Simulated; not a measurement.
The calculation used DFT PBE, scalar-relativistic, plane waves, PAW. All cells share a 420 eV cutoff and Γ-centred k meshes spaced at most about 0.3 Å⁻¹ (2π included). No spin polarisation.

Temperature and zero-point effects are left out.

Two relaxed structures of Zn₃CdTe₄:

A.

```yaml
crystal:
  lattice:
    - [6.28757, 0.00000, 0.00000]
    - [0.00000, 6.28757, 0.00000]
    - [0.00000, 0.00000, 6.28757]
  atoms:
    - { symbol: Zn, position: [0.50000, 0.00000, 0.00000] }
    - { symbol: Zn, position: [0.00000, 0.00000, 0.50000] }
    - { symbol: Zn, position: [0.00000, 0.50000, 0.00000] }
    - { symbol: Cd, position: [0.50000, 0.50000, 0.50000] }
    - { symbol: Te, position: [0.75934, 0.24066, 0.75934] }
    - { symbol: Te, position: [0.75934, 0.75934, 0.24066] }
    - { symbol: Te, position: [0.24066, 0.24066, 0.24066] }
    - { symbol: Te, position: [0.24066, 0.75934, 0.75934] }
```

B.

```yaml
crystal:
  lattice:
    - [4.43188, 0.00000, 0.00000]
    - [-2.21594, 3.83812, 0.00000]
    - [0.00000, 0.00000, 14.64923]
  atoms:
    - { symbol: Zn, position: [0.33333, 0.66667, 0.50017] }
    - { symbol: Zn, position: [0.66667, 0.33333, 0.25721] }
    - { symbol: Zn, position: [0.66667, 0.33333, 0.74247] }
    - { symbol: Cd, position: [0.33333, 0.66667, 0.00345] }
    - { symbol: Te, position: [0.33333, 0.66667, 0.19781] }
    - { symbol: Te, position: [0.33333, 0.66667, 0.68336] }
    - { symbol: Te, position: [0.66667, 0.33333, 0.44045] }
    - { symbol: Te, position: [0.66667, 0.33333, 0.92507] }
```

Task: Which is lower in energy, and by how much?

Result: A is lower, by 11 meV/atom. A has Zn and Cd ordered on zinc blende sites, space group P-43m (No. 215), 31.1 Å³/atom and a gap of 0.89 eV on its mesh; B has Zn and Cd ordered on wurtzite sites, space group P3m1 (No. 156), 31.1 Å³/atom and a gap of 0.77 eV. In A, around Zn lie 4 Te at 2.69 Å; Cd is surrounded by 4 Te at 2.82 Å; Te has 3 Zn at 2.69 Å and 1 Cd at 2.82 Å. In B, around Zn on its first site lie 4 Te at 2.68–2.70 Å; Cd has 4 Te at 2.80–2.85 Å; Te on its first site is surrounded by 3 Zn at 2.70 Å and 1 Cd at 2.85 Å; 5 more sites not described. Both come from invented guesses. Checks on A: no imaginary mode at Γ (other wave vectors untested). Checks on B: no imaginary mode on a 2×2×1 q mesh.

These runs have no spin–orbit coupling, which can matter for Te. Kohn–Sham gaps at this level usually fall short of measured ones. The missing spin–orbit coupling can work the other way here.
